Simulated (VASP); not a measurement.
# CeO (F-43m) in VASP: notebook

Runs on CeO. Level: PBE+U. Tasks: single point.

Program: VASP 6.6.1. These are calculated values, not measurements. Logs are shortened: lines on timing, memory, paths and dates and some standing lists are left out, and cuts for length are marked.

## Step 1: The crystal as given

The structure is cubic, space group F-43m (No. 216). The conventional cell has a = 5.266 Å, b = 5.266 Å, c = 5.266 Å, α = 90.00°, β = 90.00°, γ = 90.00°. Ce (site symmetry -43m) is surrounded by 4 O at 2.28 Å. O (site symmetry -43m) has 4 Ce at 2.28 Å as nearest neighbours.

The cell comes from a database or a generator and needn't be the stable form of this composition.

## Step 2: Single point, PBE+U, non-collinear spin, random start, spin-orbit coupling

INCAR reads:

```
ALGO = Normal
EDIFF = 1E-6
ENCUT = 520
GGA = PE
GGA_COMPAT = False
ISIF = 2
ISMEAR = 0
LASPH = True
LCHARG = False
LDAU = True
LDAUJ = 0 0
LDAUL = 3 -1
LDAUPRINT = 1
LDAUTYPE = 2
LDAUU = 5 0
LMAXMIX = 6
LORBIT = 11
LORBMOM = True
LREAL = False
LSORBIT = True
LWAVE = False
MAGMOM = 0.236 0.507 0.217 0 0 0
NBANDS = 30
NELM = 100
PREC = Accurate
SIGMA = 0.05
```

KPOINTS reads:

```
k-points
0
Gamma
  6 6 6
```

POSCAR reads:

```
CeO
1.0
    0.0000000000      2.6331826700      2.6331826700
    2.6331826700      0.0000000000      2.6331826700
    2.6331826700      2.6331826700      0.0000000000
Ce O
1 1
Direct
    0.0000000000      0.0000000000      0.0000000000
    0.2500000000      0.2500000000      0.2500000000
```

Potentials or basis: VASP PAW PBE potentials, release 64 (Ce, O).

Launch:

```sh
> cat potpaw_PBE.64/Ce/POTCAR potpaw_PBE.64/O/POTCAR > POTCAR
> mpirun -np 1 vasp_ncl > vasp.out
```

OUTCAR:

```text
EDIFF = 1E-6
   ENCUT = 520
   GGA = PE
   ISIF = 2
   ISMEAR = 0
   LASPH = True
   LORBIT = 11
   LREAL = False
   LSORBIT = True
   NELM = 100
   PREC = Accurate

 ion  position               nearest neighbor table
   1  0.000  0.000  0.000-   2 2.28   2 2.28   2 2.28   2 2.28
   2  0.250  0.250  0.250-   1 2.28   1 2.28   1 2.28   1 2.28

  LATTYP: Found a face centered cubic cell.
 ALAT       =     5.2663653400

  Lattice vectors:

 A1 = (   0.0000000000,   2.6331826700,   2.6331826700)
 A2 = (   2.6331826700,   0.0000000000,   2.6331826700)
 A3 = (   2.6331826700,   2.6331826700,   0.0000000000)

Analysis of symmetry for initial positions (statically):
=====================================================================
 Subroutine PRICEL returns:
 Original cell was already a primitive cell.

 Routine SETGRP: Setting up the symmetry group for a
 face centered cubic supercell.

 Subroutine GETGRP returns: Found 24 space group operations
 (whereof 24 operations were pure point group operations)
 out of a pool of 48 trial point group operations.

The static configuration has the point symmetry T_d .

Analysis of symmetry for dynamics (positions and initial velocities):
=====================================================================
 Subroutine PRICEL returns:
 Original cell was already a primitive cell.

 Routine SETGRP: Setting up the symmetry group for a
 face centered cubic supercell.

 Subroutine GETGRP returns: Found 24 space group operations
 (whereof 24 operations were pure point group operations)
 out of a pool of 48 trial point group operations.

The dynamic configuration has the point symmetry T_d .

Analysis of structural, dynamic, and magnetic symmetry:
=====================================================================
 Subroutine PRICEL returns:
 Original cell was already a primitive cell.
[... 1054 lines left out ...]
      0.00000      0.00000      0.00000         0.008648      0.009735      0.009761
      1.31659      1.31659      1.31659        -0.008648     -0.009735     -0.009761
 -----------------------------------------------------------------------------------
    total drift:                               -0.000263     -0.000148     -0.000279

  FREE ENERGIE OF THE ION-ELECTRON SYSTEM (eV)
  ---------------------------------------------------
  free  energy   TOTEN  =       -14.9189725210 eV

  energy  without entropy=      -14.9171949709  energy(sigma->0) =      -14.91808375

 orbital moment (x)

 # of ion     p       d       f       tot
 ------------------------------------------------
  1         0.001  -0.006  -0.236  -0.241
  2        -0.002   0.000   0.000  -0.002
 ------------------------------------------------
           -0.001  -0.006  -0.236  -0.243

 orbital moment (y)

 # of ion     p       d       f       tot
 ------------------------------------------------
  1         0.001  -0.012  -0.512  -0.523
  2        -0.005   0.000   0.000  -0.005
 ------------------------------------------------
           -0.003  -0.012  -0.512  -0.527

 orbital moment (z)

 # of ion     p       d       f       tot
 ------------------------------------------------
  1         0.001  -0.005  -0.206  -0.211
  2        -0.002   0.000   0.000  -0.002
 ------------------------------------------------
           -0.001  -0.005  -0.206  -0.213

 Spin-Orbit-Coupling matrix elements

 Ion:    1  E_soc:     -0.7348722
 l=   1
     0.0000000    -0.1097731    -0.1097767
    -0.1097731     0.0000000    -0.1097085
    -0.1097767    -0.1097085     0.0000000
 l=   2
     0.0000000    -0.0001154     0.0000000    -0.0001110    -0.0010662
    -0.0001154     0.0000000    -0.0008072    -0.0001108    -0.0002648
     0.0000000    -0.0008072     0.0000000    -0.0008709     0.0000000
    -0.0001110    -0.0001108    -0.0008709     0.0000000    -0.0002900
    -0.0010662    -0.0002648     0.0000000    -0.0002900     0.0000000
 l=   3
     0.0000000    -0.0049318     0.0000000     0.0000000     0.0000000     0.0005755    -0.0011336
    -0.0049318     0.0000000    -0.0081348     0.0000000    -0.0059120    -0.0098312    -0.0041295
     0.0000000    -0.0081348     0.0000000    -0.0001945     0.0004539    -0.0010273     0.0000000
     0.0000000     0.0000000    -0.0001945     0.0000000    -0.0000014     0.0000000     0.0000000
     0.0000000    -0.0059120     0.0004539    -0.0000014     0.0000000    -0.0007556     0.0000000
     0.0005755    -0.0098312    -0.0010273     0.0000000    -0.0007556     0.0000000     0.0004810
    -0.0011336    -0.0041295     0.0000000     0.0000000     0.0000000     0.0004810     0.0000000

 Ion:    2  E_soc:     -0.0006429
 l=   1
     0.0000000    -0.0001019    -0.0001008
    -0.0001019     0.0000000    -0.0001188
    -0.0001008    -0.0001188     0.0000000
 l=   2
     0.0000000     0.0000000     0.0000000     0.0000000     0.0000000
     0.0000000     0.0000000     0.0000000     0.0000000     0.0000000
     0.0000000     0.0000000     0.0000000     0.0000000     0.0000000
     0.0000000     0.0000000     0.0000000     0.0000000     0.0000000
     0.0000000     0.0000000     0.0000000     0.0000000     0.0000000
 l=   3
     0.0000000     0.0000000     0.0000000     0.0000000     0.0000000     0.0000000     0.0000000
     0.0000000     0.0000000     0.0000000     0.0000000     0.0000000     0.0000000     0.0000000
     0.0000000     0.0000000     0.0000000     0.0000000     0.0000000     0.0000000     0.0000000
     0.0000000     0.0000000     0.0000000     0.0000000     0.0000000     0.0000000     0.0000000
     0.0000000     0.0000000     0.0000000     0.0000000     0.0000000     0.0000000     0.0000000
     0.0000000     0.0000000     0.0000000     0.0000000     0.0000000     0.0000000     0.0000000
     0.0000000     0.0000000     0.0000000     0.0000000     0.0000000     0.0000000     0.0000000

 total charge

# of ion       s       p       d       f       tot
--------------------------------------------------
    1        2.062   5.736   0.969   1.110   9.877
    2        1.585   3.483   0.000   0.000   5.068
--------------------------------------------------
tot          3.648   9.219   0.969   1.110  14.945

 magnetization (x)

# of ion       s       p       d       f       tot
--------------------------------------------------
    1        0.005   0.014   0.119   0.371   0.509
    2        0.001  -0.007   0.000   0.000  -0.006
--------------------------------------------------
tot          0.006   0.007   0.119   0.371   0.503

 magnetization (y)

# of ion       s       p       d       f       tot
--------------------------------------------------
    1        0.010   0.029   0.248   0.771   1.058
    2        0.002  -0.014   0.000   0.000  -0.012
--------------------------------------------------
tot          0.012   0.015   0.248   0.771   1.046

 magnetization (z)

# of ion       s       p       d       f       tot
--------------------------------------------------
    1        0.004   0.012   0.104   0.325   0.446
    2        0.001  -0.006   0.000   0.000  -0.005
--------------------------------------------------
tot          0.005   0.006   0.104   0.325   0.441
```

OSZICAR:

```text
N       E                     dE             d eps       ncg     rms          rms(c)
DAV:   1     0.223244988237E+03    0.22324E+03   -0.74441E+03 13024   0.151E+03
DAV:   2     0.248103698200E+02   -0.19843E+03   -0.18002E+03 16430   0.304E+02
DAV:   3    -0.156761059936E+02   -0.40486E+02   -0.39473E+02 19022   0.165E+02
DAV:   4    -0.173070244230E+02   -0.16309E+01   -0.15877E+01 22742   0.336E+01
[... 18 lines left out ...]
DAV:  23    -0.149189678864E+02   -0.68223E-05   -0.82182E-05 21736   0.652E-02    0.767E-03
DAV:  24    -0.149189699228E+02   -0.20364E-05   -0.32141E-05 18760   0.481E-02    0.468E-03
DAV:  25    -0.149189712971E+02   -0.13743E-05   -0.26260E-05 18552   0.433E-02    0.380E-03
DAV:  26    -0.149189724871E+02   -0.11900E-05   -0.31289E-05 18264   0.452E-02    0.357E-03
DAV:  27    -0.149189725210E+02   -0.33898E-07   -0.80682E-06 17504   0.257E-02
   1 F= -.14918973E+02 E0= -.14918084E+02  d E =-.177755E-02  mag=     0.7237     1.5049     0.6331
```

stdout:

```text
POSCAR found type information on POSCAR CeO
 POSCAR found :  2 types and       2 ions
 scaLAPACK will be used
 LDA part: xc-table for (Slater+PW92), standard interpolation
 POSCAR, INCAR and KPOINTS ok, starting setup
 FFT: planning ... GRIDC
 FFT: planning ... GRID_SOFT
 FFT: planning ... GRID
 WAVECAR not read
 entering main loop
```

Wall time 12 min (1 thread of Intel Xeon 6975P-C (Granite Rapids), shared host); peak memory 0.51 GiB.

Results:

* Free energy: -14.9190 eV
* Pressure: 24.6 GPa
* Net moment: 1.79 μB per cell
* Valence electrons inside the program's atomic spheres: Ce 9.88; O 5.07

Moments on the atoms (μB; x, y, z):
```
Ce   0.51  1.06  0.45
O   -0.01 -0.01 -0.01
```

Caveat: the magnetic or orbital state may not be the lowest. The state reached can hang on the start; a lower one may exist.

(Continued in part 2 of 2.)
